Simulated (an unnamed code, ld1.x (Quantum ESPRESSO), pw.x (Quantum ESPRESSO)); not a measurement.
## From atom to crystal: ultrasoft potential for Mg

Mg, ultrasoft, made with ld1.x (Quantum ESPRESSO) 7.5 (LDA (PW92), scalar-relativistic). Core [Ne], reference 3s2 3p0. Waves: 3s (bound): rcut 2.34, rcutus 2.86 bohr; 3s channel at 0.15 Ry: rcut 2.34, rcutus 2.86 bohr; 3p (bound, empty): rcut 3.22, rcutus 4.22 bohr; 3p channel at 0.65 Ry: rcut 3.22, rcutus 4.22 bohr; 3d channel at 0.35 Ry: rcut 3.22, rcutus 3.80 bohr. Local part: all-electron potential smoothed inside 3.04 bohr (lloc = -2). Core correction: Bessel-smoothed model core inside 2.35 bohr. Augmentation charge: built from norm-conserving waves at rcut, not smoothed further.

Crystal test: bcc Mg in pw.x 7.5, no spin, 13³ k-points, Fermi–Dirac smearing 0.01 Ry, cutoffs 40/600 Ry. The lattice is a test structure that the element need not adopt, and mesh and smearing are coarse.

pw.x input:

```
&control
  calculation='scf', prefix='x', pseudo_dir='./', outdir='./tmp', tstress=.true., disk_io='none'
/
&system
  ibrav=0, nat=1, ntyp=1, ecutwfc=40, ecutrho=600, nbnd=8,
  occupations='smearing', smearing='fd', degauss=0.01
/
&electrons
  conv_thr=1e-09, mixing_beta=0.4, electron_maxstep=70
/
ATOMIC_SPECIES
Mg 1.0 Mg.UPF
CELL_PARAMETERS angstrom
  -1.75378771 1.75378771 1.75378771
  1.75378771 -1.75378771 1.75378771
  1.75378771 1.75378771 -1.75378771
ATOMIC_POSITIONS crystal
Mg 0.0000 0.0000 0.0000
K_POINTS automatic
13 13 13 0 0 0
```

```bash
pw.x < Mg.scf.in > Mg.scf.out
```

How does the run end?

Failed (cdiaghg: S matrix not positive definite). The atomic test gives a lowest overlap eigenvalue of -456.09 in the p channel. The largest radius (4.22 bohr) exceeds half the bond length (2.87 bohr), so the spheres overlap, which is one possible source of error among others. The ghost test of this file was not conclusive. Its overlap operator is not positive definite. The log shows:

```
Message from routine setup:
     using ibrav=0 with symmetry is DISCOURAGED, use correct ibrav instead
     lattice parameter (alat)  =       5.7403  a.u.
     unit-cell volume          =     145.6088 (a.u.)^3
     number of electrons       =         2.00
     number of Kohn-Sham states=            8
     kinetic-energy cutoff     =      40.0000  Ry
     charge density cutoff     =     600.0000  Ry
     scf convergence threshold =      1.0E-09
     Exchange-correlation= PW
     number of k points=    84  Fermi-Dirac smearing, width (Ry)=  0.0100
     Error in routine cdiaghg (13):
     S matrix not positive definite
```
